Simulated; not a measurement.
Level of theory: DFT PBE, scalar-relativistic, plane waves, PAW. All cells share a 420 eV cutoff and Γ-centred k meshes spaced at most about 0.3 Å⁻¹ (about 0.25 or finer for metals, 2π included). No spin polarisation in the final relaxations.

All energies are static (0 K, no zero-point motion).

Two relaxed structures of Ti₃Si₈Mo:

A.

```yaml
crystal:
  lattice:
    - [2.27668, -4.07498, 0.00000]
    - [2.27668, 4.07498, 0.00000]
    - [0.00000, 0.00000, 9.12067]
  atoms:
    - { symbol: Ti, position: [0.00000, 0.00000, 0.75001] }
    - { symbol: Ti, position: [0.50000, 0.50000, 0.50000] }
    - { symbol: Ti, position: [0.00000, 0.00000, 0.24999] }
    - { symbol: Si, position: [0.66949, 0.33051, 0.75155] }
    - { symbol: Si, position: [0.16918, 0.83082, 0.50000] }
    - { symbol: Si, position: [0.66949, 0.33051, 0.24845] }
    - { symbol: Si, position: [0.16689, 0.83311, 0.00000] }
    - { symbol: Si, position: [0.33051, 0.66949, 0.75155] }
    - { symbol: Si, position: [0.83082, 0.16918, 0.50000] }
    - { symbol: Si, position: [0.33051, 0.66949, 0.24845] }
    - { symbol: Si, position: [0.83311, 0.16689, 0.00000] }
    - { symbol: Mo, position: [0.50000, 0.50000, 0.00000] }
```

B.

```yaml
crystal:
  lattice:
    - [4.54684, 0.00000, 0.00000]
    - [0.00000, 4.54684, 0.00000]
    - [0.00000, 0.00000, 8.19009]
  atoms:
    - { symbol: Ti, position: [0.00000, 0.50000, 0.50000] }
    - { symbol: Ti, position: [0.50000, 0.00000, 0.50000] }
    - { symbol: Ti, position: [0.50000, 0.50000, 0.00000] }
    - { symbol: Si, position: [0.00000, 0.00000, 0.67016] }
    - { symbol: Si, position: [0.00000, 0.50000, 0.16445] }
    - { symbol: Si, position: [0.50000, 0.00000, 0.16445] }
    - { symbol: Si, position: [0.50000, 0.50000, 0.68025] }
    - { symbol: Si, position: [0.00000, 0.00000, 0.32984] }
    - { symbol: Si, position: [0.00000, 0.50000, 0.83555] }
    - { symbol: Si, position: [0.50000, 0.00000, 0.83555] }
    - { symbol: Si, position: [0.50000, 0.50000, 0.31975] }
    - { symbol: Mo, position: [0.00000, 0.00000, 0.00000] }
```

Question: Which arrangement of the elements on these sites is preferred, and by what margin?

Answer: They are level within the accuracy (4 meV/atom apart, with B the lower in these runs). The two share one framework of sites and differ in which element sits where. A has space group Cmmm (No. 65), 14.1 Å³/atom and no gap on its mesh; B has space group P4/mmm (No. 123), 14.1 Å³/atom and no gap. Counting Si atoms around Mo and Ti (those within 1.25 times the shortest such distance or 1.15 times the sum of covalent radii), A and B both have Ti 10, Mo 10. Both come from invented guesses.

The k mesh leaves some 4 meV/atom of noise in the energy of each metallic cell. Cells relaxed within their symmetry can be saddle points.

Time and hardware: of two of the runs behind this (PBE cell relaxation; inputs of 12 atoms), the shorter took 4.1 min of wall time and the longer 5.1 min, on one thread of Arm Neoverse V1. Launch command: `dft run input.yaml --threads 1 --pin off --max-ram 2560MiB --backend cpu --events-out ev --progress --plain --runs-dir out`. The hosts were shared, and the program was a development build.
